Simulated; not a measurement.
**Al2Ga2As4 interface cell: levels of theory**

The task, for Al2Ga2As4 interface cell: compare levels of theory; the runs are relaxing the atoms and single point.

Computed with an electronic-structure code (DFT PBEsol, scalar-relativistic, plane waves, PAW, and further levels as typed in the inputs, unless a step's input says otherwise).

### 1 The system as given

The structure is tetragonal, space group P-4m2 (No. 115). Conventional cell: a = 3.997 Å, b = 3.997 Å, c = 11.306 Å, α = 90.00°, β = 90.00°, γ = 90.00°. Ga (site symmetry 2mm) is surrounded by 4 As at 2.45 Å. Around As (site symmetry -4m2) lie 4 Ga at 2.45 Å. Around As (site symmetry 2mm) lie 2 Al at 2.45 Å and 2 Ga at 2.45 Å. Al (site symmetry 2mm) has 4 As at 2.45 Å as nearest neighbours. As (site symmetry -4m2) has 4 Al at 2.45 Å as nearest neighbours.

Structure file:

```cif
data_structure
_symmetry_space_group_name_H-M 'P-4m2'
_symmetry_Int_Tables_number 115
_cell_length_a 3.9973
_cell_length_b 3.9973
_cell_length_c 11.3060
_cell_angle_alpha 90.000
_cell_angle_beta 90.000
_cell_angle_gamma 90.000
_cell_volume 180.65
loop_
_atom_site_label
_atom_site_type_symbol
_atom_site_symmetry_multiplicity
_atom_site_Wyckoff_symbol
_atom_site_fract_x
_atom_site_fract_y
_atom_site_fract_z
_atom_site_occupancy
Ga1 Ga 2 g 0.50000 0.00000 0.87500 1
As1 As 1 a 0.00000 0.00000 0.00000 1
As2 As 2 f 0.50000 0.50000 0.25000 1
Al1 Al 2 g 0.50000 0.00000 0.37500 1
As3 As 1 d 0.00000 0.00000 0.50000 1
```

### 2 Relaxing the atoms: Al2Ga2As4 interface cell, no spin

input.yaml

```yaml
crystal:
  lattice:
    - [3.997274634, 0.0, 0.0]
    - [0.0, 3.997274634, 0.0]
    - [0.0, 0.0, 11.306]
  atoms:
    - { symbol: Ga, position: [0.0, 0.0, 0.0] }
    - { symbol: As, position: [0.5, 0.0, 0.125] }
    - { symbol: Ga, position: [0.5, 0.5, 0.25] }
    - { symbol: As, position: [0.0, 0.5, 0.375] }
    - { symbol: Al, position: [0.0, 0.0, 0.5] }
    - { symbol: As, position: [0.5, 0.0, 0.625] }
    - { symbol: Al, position: [0.5, 0.5, 0.75] }
    - { symbol: As, position: [0.0, 0.5, 0.875] }
scf:
  occupations: { method: fixed }
  n_extra_bands: 4
output:
  forces: true
  stress: false
  write_density: true
  write_potential: true
  elf: true
  volumetric_format: npy
kpoints:
  mp_grid: { grid: [6, 6, 2] }
hamiltonian:
  xc: pbesol
relax:
  f_tol: 0.01
  max_steps: 120
```

On the command line:

```sh
> dft run input.yaml --threads 4 --pin off --max-ram 11264MiB --backend cpu --events-out ev --progress --plain --runs-dir out
```

What it wrote:

```text
Warning: RAYON_NUM_THREADS=4 ignored (pool sized by the plan → 4); use --threads N
scf.n_extra_bands = 4 over 46 filled bands (N_el = 92.0): the run solves 50 bands
Engine: dft, x86_64-unknown-linux-gnu
Pseudopotentials: kind: paw
Pseudopotential: Ga, paw, valence charge 13, recommended cutoff 420 eV (normal), Ga.paw
Pseudopotential: As, paw, valence charge 15, recommended cutoff 420 eV (normal), As.paw
Pseudopotential: Al, paw, valence charge 3, recommended cutoff 420 eV (normal), Al.paw
Functional definition: PBEsol
  exchange = pbesol_x
  correlation = pbesol_c
Crystal: 8 atoms, lattice volume = 180.650 Å³
Basis set: ecut = 420 eV, 3549 PW (Γ), exchange–correlation on 54×54×160 points (8 copies of the dense FFT grid, shifted against one another)
Bands: 50, of which v1, the nominal top of the filled ones, is band 46 counted from 1 (45 counted from 0)
Symmetry: 8 space group operations
Space group: P-4m2 (ITA 115), of the structure as read, at distance tolerance 5.7e-5 Å
k-points: 20 of 72
Non-local potential: Ga, projectors of the file, l = 0: 2, l = 1: 2, l = 2: 3, l = 3: 1
Non-local potential: As, projectors of the file, l = 0: 2, l = 1: 2, l = 2: 3, l = 3: 1
Non-local potential: Al, projectors of the file, l = 0: 2, l = 1: 2, l = 2: 1
PAW form: soft (Blöchl's): semilocal exchange-correlation on the pseudo side does not see the compensation charge
PAW frozen core: Ga, regenerated for the run's functional, and the local potential with it (the file was generated under x = pbe(κ = 0.804, μ = 0.2195149727645171), c = pbe(β = 0.06672455060314922))
PAW frozen core: As, regenerated for the run's functional, and the local potential with it (the file was generated under x = pbe(κ = 0.804, μ = 0.2195149727645171), c = pbe(β = 0.06672455060314922))
PAW frozen core: Al, regenerated for the run's functional, and the local potential with it (the file was generated under x = pbe(κ = 0.804, μ = 0.2195149727645171), c = pbe(β = 0.06672455060314922))
PAW one-centre angular grid: Ga, 590 points (default); XC on 64 Gauss nodes
PAW one-centre angular grid: As, 590 points (default); XC on 64 Gauss nodes
PAW one-centre angular grid: Al, 110 points (default); XC on 64 Gauss nodes
Initial density: superposition of atomic densities (neutral atoms: chi_scale 0, normalization atom), corrected by the library's trained network
Initial wavefunctions: pseudopotential atomic-orbital guess
Functional: x = pbesol(κ = 0.804, μ = 0.12345679012345678), c = pbesol(β = 0.046)
SCF iter   1: F=—  HF=-27790.569138 eV  |F-HF|=—  |Δ(HF+E_count)|=         —  Δρ=2.88e-3  dr2=2.66e-2  ethr=1.77e-3  ⟨swp⟩=4.8  Hψ=3397  notcnv=0  defer=25
preconditioner: auto → Resta (q_TF=auto, 2.438 Å⁻¹)  ε∞=4.1  [insulator: Δε(μ)=1.095 eV  Ē_g=11.289 eV  n_scr=48 (ndim 8)  ℏωp=19.9 eV  f_vac=0.037  ε∞_Penn≈4.1]
SCF iter   2: F=—  HF=-27790.559283 eV  |F-HF|=—  |Δ(HF+E_count)|=   9.85e-3  Δρ=1.60e-3  dr2=7.61e-3  ethr=2.89e-5  ⟨swp⟩=2.9  Hψ=2126  notcnv=0  defer=40
SCF iter   3: F=—  HF=-27790.558257 eV  |F-HF|=—  |Δ(HF+E_count)|=   1.03e-3  Δρ=5.26e-4  dr2=9.26e-4  ethr=8.27e-6  ⟨swp⟩=2.8  Hψ=1505  notcnv=0  defer=40
SCF iter   4: F=—  HF=-27790.558329 eV  |F-HF|=—  |Δ(HF+E_count)|=   7.24e-5  Δρ=2.01e-4  dr2=1.11e-4  ethr=1.01e-6  ⟨swp⟩=2.1  Hψ=1600  notcnv=0  defer=40
SCF iter   5: F=—  HF=-27790.558324 eV  |F-HF|=—  |Δ(HF+E_count)|=   4.83e-6  Δρ=1.19e-4  dr2=2.09e-5  ethr=1.20e-7  ⟨swp⟩=2.0  Hψ=1519  notcnv=0  defer=40
SCF iter   6: F=-27790.558345 eV  HF=-27790.558344 eV  |F-HF|=1.15e-6  |Δ(HF+E_count)|=   1.96e-5  Δρ=2.43e-5  dr2=1.03e-6  ethr=2.72e-9  ⟨swp⟩=6.8  Hψ=7132  notcnv=0
SCF 1 converged in 6 iterations: F = -27790.558345 eV  dr2 = 1.03e-6
relax step   1: F+E_penalty+E_count = -27790.55834491 eV  Δ(F+E_penalty+E_count) = +0.000e0 eV  max|allowed force component| = 3.557e-2 eV/Å  Δτ_max = 0.0000 Å  (6 SCF iters, dr2 threshold 2.50e-6 eV, accepted)
Initial density: handed on by an earlier stage of this run
Initial wavefunctions: those handed on with the density
iter 1 solved again at ethr=2.18e-7 eV; its pass at ethr=3.10e-3 eV (dr2=2.00e-4 eV) is discarded
SCF iter   1: F=—  HF=-27790.558664 eV  |F-HF|=—  |Δ(HF+E_count)|=         —  Δρ=5.51e-4  dr2=2.04e-4  ethr=2.18e-7  ⟨swp⟩=2.0  Hψ=2989  notcnv=0  defer=39
preconditioner: auto → Resta (q_TF=auto, 2.438 Å⁻¹)  ε∞=4.1  [insulator: Δε(μ)=1.115 eV  Ē_g=11.307 eV  n_scr=48 (ndim 8)  ℏωp=19.9 eV  f_vac=0.026  ε∞_Penn≈4.1]
SCF iter   2: F=—  HF=-27790.558633 eV  |F-HF|=—  |Δ(HF+E_count)|=   3.07e-5  Δρ=2.85e-4  dr2=6.37e-5  ethr=2.18e-7  ⟨swp⟩=1.0  Hψ=1000  notcnv=0
SCF iter   3: F=—  HF=-27790.558640 eV  |F-HF|=—  |Δ(HF+E_count)|=   6.73e-6  Δρ=3.67e-5  dr2=2.84e-6  ethr=6.92e-8  ⟨swp⟩=2.0  Hψ=1495  notcnv=0
SCF iter   4: F=—  HF=-27790.558639 eV  |F-HF|=—  |Δ(HF+E_count)|=   5.09e-7  Δρ=1.52e-5  dr2=4.79e-7  ethr=3.08e-9  ⟨swp⟩=2.0  Hψ=1920  notcnv=0
SCF iter   5: F=-27790.558639 eV  HF=-27790.558639 eV  |F-HF|=6.12e-8  |Δ(HF+E_count)|=   1.09e-7  Δρ=4.45e-6  dr2=9.48e-8  ethr=1.09e-10  ⟨swp⟩=8.0  Hψ=7139  notcnv=0
SCF 2 converged in 5 iterations: F = -27790.558639 eV  dr2 = 9.48e-8
  Residual-converged pass: ⟨swp⟩=1.0  Hψ=1080  notcnv=0  max |occ|·‖R‖ = 7.0e-9 eV (tolerance 1.0e-8 eV)  dr2=9.48e-8  dr2_onsite=2.82e-8  max |Δocc| = 0.0e0
relax step   2: F+E_penalty+E_count = -27790.55863887 eV  Δ(F+E_penalty+E_count) = -2.940e-4 eV  max|allowed force component| = 6.769e-3 eV/Å  Δτ_max = 0.0059 Å  (5 SCF iters, accepted)
NSCF: frozen V_eff on 20 k-points
the band table was solved once a step of the walk had ended and its energy, with any forces and stress, was formed, with the checks that follow a solve (4436 applications of the Hamiltonian). They found nothing against the state; the energy, forces and stress were not computed again (output.eigenvalues in the input reference)
SCF converged after 5 iterations
Free energy (F): -27790.558639 eV
Harris-Foulkes:  -27790.558639 eV  (|F-HF|=6.12e-8)
Internal energy: -27790.558639 eV  (E = F + TS)
E sigma→0 (E₀):  -27790.558639 eV
Fermi energy:    7.197880 eV
--- Per-component energies (eV) ---
  E_band       = -1180.666399
  E_kinetic    = 692.643089
  E_local      = -13439.403762  (includes V_loc(G=0)·N_el)
  E_nonlocal   = -1799.540045
  E_hartree    = 6882.910645
  E_xc         = -530.624828
  E_vxc        = -491.775771  (∫ρ·V_xc dr)
  E_paw        = -11982.322472  (= ΣΔE_a)
  E_vpaw       = 91.572196  (= ΣTr[D̂ρ^β])
  E_aug_tail   = -0.000263  (compensation charges beyond the density's cutoff)
  E_ewald      = -7619.850952
  E_core_change = 5.629948  (= ΣΔE_core)
  E_smearing   = -0.000000  (= −TS)
  E_closure    = -0.000000  (closes the sum)
  Σ components = -27790.558639   (vs F -27790.558639, Δ=0.00e0)
--- Forces (eV/Å), atoms counted from 1 ---
  atom   1  Ga     0.00000000    -0.00000000    -0.00495140
  atom   2  As    -0.00000000    -0.00000000     0.00000000
  atom   3  Ga     0.00000000     0.00000000     0.00495140
  atom   4  As    -0.00000000     0.00000000     0.00428339
  atom   5  Al     0.00000000    -0.00000000     0.00676934
  atom   6  As    -0.00000000     0.00000000     0.00000000
  atom   7  Al     0.00000000     0.00000000    -0.00676934
  atom   8  As    -0.00000000    -0.00000000    -0.00428339
  max |Σ_I F_I| component: 5.12e-16 eV/Å
--- Band table (eV; the first three rows and the last of 20) ---
  k-point 0: bands = ["-27.7472", "-27.7464", "-27.7464", "-27.7377", "-27.7361", "-27.6006", "-27.6006", "-27.5987", "-27.5987", "-27.5761", "-27.5761", "-27.5757", "-27.5757", "-27.5683", "-27.5683", "-27.4576", "-27.4576", "-27.4565", "-27.4487", "-27.4447", "-7.4764", "-7.4184", "-7.3767", "-7.3767", "-7.3513", "-7.3513", "-7.3291", "-7.3156", "-7.3040", "-7.2976", "-5.1814", "-4.2899", "-4.2575", "-2.8953", "0.9987", "3.5068", "3.5686", "4.7450", "4.7450", "5.6500", "5.6500", "5.6674", "5.6674", "7.1817", "7.1979", "7.1979", "8.3125", "8.5248", "9.0052", "9.4886"]
  k-point 1: bands = ["-27.7472", "-27.7464", "-27.7464", "-27.7377", "-27.7361", "-27.6006", "-27.6006", "-27.5987", "-27.5987", "-27.5761", "-27.5761", "-27.5757", "-27.5757", "-27.5683", "-27.5683", "-27.4576", "-27.4576", "-27.4565", "-27.4487", "-27.4447", "-7.4763", "-7.4186", "-7.3767", "-7.3767", "-7.3513", "-7.3513", "-7.3291", "-7.3156", "-7.3040", "-7.2976", "-5.0659", "-4.7869", "-3.4999", "-3.3296", "1.5294", "2.1416", "4.9380", "4.9380", "5.0322", "5.0322", "5.2421", "5.7655", "6.4835", "6.4835", "6.7325", "6.7325", "8.5798", "8.8978", "9.4305", "9.4740"]
  k-point 2: bands = ["-27.7469", "-27.7465", "-27.7464", "-27.7376", "-27.7361", "-27.6007", "-27.6006", "-27.5987", "-27.5984", "-27.5762", "-27.5762", "-27.5758", "-27.5757", "-27.5683", "-27.5680", "-27.4577", "-27.4576", "-27.4562", "-27.4486", "-27.4447", "-7.4728", "-7.4159", "-7.3879", "-7.3749", "-7.3576", "-7.3531", "-7.3246", "-7.3138", "-7.3053", "-7.3001", "-4.9780", "-4.1351", "-4.1077", "-2.8876", "1.0799", "2.8607", "2.9554", "3.9245", "4.9268", "5.2963", "5.5278", "5.6580", "5.7687", "5.7864", "6.5897", "7.1100", "8.9185", "9.4313", "9.8861", "10.1011"]
  k-point 19: bands = ["-27.7468", "-27.7468", "-27.7449", "-27.7369", "-27.7367", "-27.6011", "-27.6011", "-27.5970", "-27.5970", "-27.5768", "-27.5768", "-27.5761", "-27.5761", "-27.5669", "-27.5669", "-27.4580", "-27.4580", "-27.4542", "-27.4479", "-27.4453", "-7.4962", "-7.4306", "-7.4150", "-7.3467", "-7.3393", "-7.3393", "-7.3249", "-7.3249", "-7.3031", "-7.3031", "-2.9525", "-2.8742", "-2.8614", "-2.8048", "0.6462", "0.6462", "1.6927", "1.6927", "4.2023", "4.2023", "4.2788", "4.2788", "4.3179", "4.3547", "4.3821", "4.4065", "9.3408", "9.5698", "9.6672", "9.8982"]
--- Relaxed structure (2 steps of the walk, 2 accepted, 0 SCFs on fresh bases) ---
  F+E_penalty+E_count = -27790.55863887 eV   max|allowed force component| = 6.769e-3 eV/Å
  atoms:
    - { symbol: Ga, position: [-4.065448297222197e-20, -8.732820093246225e-35, 0.0005178610055336416] }
    - { symbol: As, position: [0.49999999999999994, 8.130556638539588e-35, 0.125] }
    - { symbol: Ga, position: [0.49999999999999994, 0.49999999999999994, 0.24948213899446636] }
    - { symbol: As, position: [4.019185759963338e-20, 0.49999999999999994, 0.3744880319642724] }
    - { symbol: Al, position: [3.7388286359380745e-20, 8.130556638539588e-35, 0.49952374414446554] }
    - { symbol: As, position: [0.49999999999999994, -6.32376627441968e-35, 0.625] }
    - { symbol: Al, position: [0.49999999999999994, 0.49999999999999994, 0.7504762558555347] }
    - { symbol: As, position: [-4.0191857599633247e-20, 0.49999999999999994, 0.8755119680357277] }
```

It took 18 s on 4 threads of AMD EPYC 7R43 (Zen 3), shared host; peak memory 0.64 GiB.

The steps of the relaxation:

```csv
step,E - E(step 1) (eV/cell),largest force component (eV/Å)
1,0.0000,0.0356
2,-0.0003,0.0068
```

Step 1 is the start.

Density in a lattice plane of the grid's cell (edges 4.00 and 11.31 Å, at 0.000 of the third edge), which holds Ga and As and Al.

Ten even steps from '0' (0.02 e/Å³) to '9' (52.25 e/Å³):
```
00000000
00000000
00000000
00000000
00000000
00000000
00003000
00003000
00000000
00000000
00000000
00000000
00000000
00000000
00000000
00000000
00003000
00003000
00000000
91000001
```
Columns run along the first of these edges and rows up along the second, over one cell in 8 and 20 even steps from the bottom left corner. Atoms in the plane (fractional): Ga at (1.00, 0.00), As at (0.50, 0.12), Al at (0.00, 0.50), As at (0.50, 0.62).

ELF in the same plane.

Ten even steps from ' ' (0.01) to '@' (0.91):
```
..::::..  ..::::
::::..      ..::
....          ..
        ..      
    ..==**==..  
  ..++**##**++..
..==**==..==**==
==%%%%++..++%%%%
  ##@@%%**%%@@##
--  ####**####  
  ..::......::..
==--..      ..--
....          ..
                
    ..==++==..  
  ..++******++..
..==**==::==**==
::++%%++..++%%++
..::**##**##**::
++  --++++++--  
```
Columns run along the first of these edges and rows up along the second, over one cell in 8 and 20 even steps from the bottom left corner. Atoms in the plane (fractional): Ga at (1.00, 0.00), As at (0.50, 0.12), Al at (0.00, 0.50), As at (0.50, 0.62).

Both are smooth fields of the valence electrons: close to the nuclei they are not physical.

The highest ELF values outside the cores: 0.92 on the Al–As line, 1.1 Å from Al; 0.78 on the As–Ga line, 1.1 Å from As.

(Part 1 of 2 ends here.)
